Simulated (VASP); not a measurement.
Write the native input for VASP 6.6.1 that does the following.

```yaml
Task: single point
Functional: PBE
Potentials_or_basis: VASP PAW PBE potentials, release 64 (C, Si, H)
Cutoff: 450 eV
k_mesh: 8 × 8 × 1
Occupations: gaussian, width 0.05 eV
Spin: no spin polarisation
Further_INCAR_settings: ALGO = Normal; EDIFF = 1e-07
```

The structure of Si2HC2 lies in POSCAR:

```
Si2HC2
1.0
    3.0800000000      0.0000000000      0.0000000000
   -1.5400000000      2.6673580000      0.0000000000
    0.0000000000      0.0000000000     23.7900000000
C Si H
4 4 2
Direct
    0.0000000000      1.0000000000      0.3199290000
    0.3333330000      0.6666670000      0.4246750000
    0.6666670000      0.3333330000      0.5314490000
    0.3333330000      0.6666670000      0.6377620000
    0.3333330000      0.6666670000      0.3450340000
    0.6666670000      0.3333330000      0.4515300000
    0.3333330000      0.6666670000      0.5580230000
    0.0000000000      1.0000000000      0.6639060000
    0.0000000000      1.0000000000      0.7328968256
    0.0000000000      1.0000000000      0.2734260000
```

One way to write it, as run:

INCAR

```
SYSTEM = Si2HC2
PREC = Accurate
ENCUT = 450
EDIFF = 1E-7
ISMEAR = 0
SIGMA = 0.05
LREAL = .False.
LASPH = .True.
NELM = 100
ALGO = Normal
ISIF = 2
LWAVE = .False.
LCHARG = .False.
GGA = PE
```

KPOINTS

```
regular mesh
0
Gamma
  8 8 1
  0 0 0
```

Potentials or basis: VASP PAW PBE potentials, release 64 (C, Si, H).

Command:

```console
$ cat potpaw_PBE.64/C/POTCAR potpaw_PBE.64/Si/POTCAR potpaw_PBE.64/H/POTCAR > POTCAR
$ mpirun -np 1 vasp_std > vasp.out
```

Results of the run:

The largest force is 1.695 eV/Å and the band gap on the k mesh is 2.53 eV, indirect (least direct gap 3.62 eV).

Wall time 2.8 min on 1 thread of AMD EPYC 7R43 64-Core Processor (Zen 3), on a shared host, peak memory 0.31 GiB.
